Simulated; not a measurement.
An ordered 4-atom cell of CuGaSe2 on the zincblende lattice (P-4m2), relaxed with r2SCAN. Space group P-4m2 (No. 115), tetragonal; conventional cell a = 3.931 Å, c = 5.642 Å, 21.79 Å³ an atom. Around Cu lie 4 Se at 2.40 Å; around Se lie 2 Cu at 2.40 Å and 2 Ga at 2.44 Å; around Ga lie 4 Se at 2.44 Å.

The axes x, y and z are those of this cell:
```xyz
4
Lattice="3.9307 0.0000 0.0000 0.0000 3.9307 0.0000 0.0000 0.0000 5.6421" Properties=species:S:1:pos:R:3 pbc="T T T"
Cu    0.0000    0.0000    0.0000
Se    0.0000    1.9654    1.3698
Ga    1.9654    1.9654    2.8211
Se    1.9654    0.0000    4.2724
```

Unstrained: With HSE06 the gap is 0.967 eV and direct, at Γ. Meshes: HSE06 4×4×4. Strains are changes of length per length. After each strain the atoms were relaxed again with r2SCAN within the symmetry that the strain leaves, so tilts or polar shifts that break it weren't tested; points keep the names that they have in the unstrained zone. No spin polarisation and no zero-point or thermal motion; the cell was built from a prototype and may be hypothetical.

Task: For epitaxial +4.48 % in the xy plane, how far does the free direction move, and what happens to the gap?

Result: The normal strain at zero normal stress is -5.32 %, 1.19 of the in-plane strain with the sign turned. HSE06: the gap goes from 0.967 to 0.549 eV (-0.418 eV); with HSE06 the top three valence levels at Γ, grouped 2+1 from the top over 190 meV, become 1+2 over 120 meV.

The runs are scalar-relativistic, without spin-orbit coupling.

The meshes of the hybrids are coarse, so their gaps aren't converged to the digits shown.

The splittings at Γ are without spin-orbit coupling, which regroups them where it is of like size or larger.

Run times: 5 timed runs behind this (inputs of 4 atoms) took 12 s to 2.4 min of wall time each (median 55 s), on 2 to 4 threads (processor not recorded). For example: r2SCAN relaxation, 55 s on 2 threads; HSE06 single point (2 runs), 65 s to 2.4 min each on 2 to 4 threads. Launch command of the longest: `dft run input.yaml --threads 2 --pin off --max-ram 2211MiB --backend cpu --events-out ev --progress --plain --runs-dir out`. The times give a sense of scale, and aren't a controlled comparison. The program was a development build.
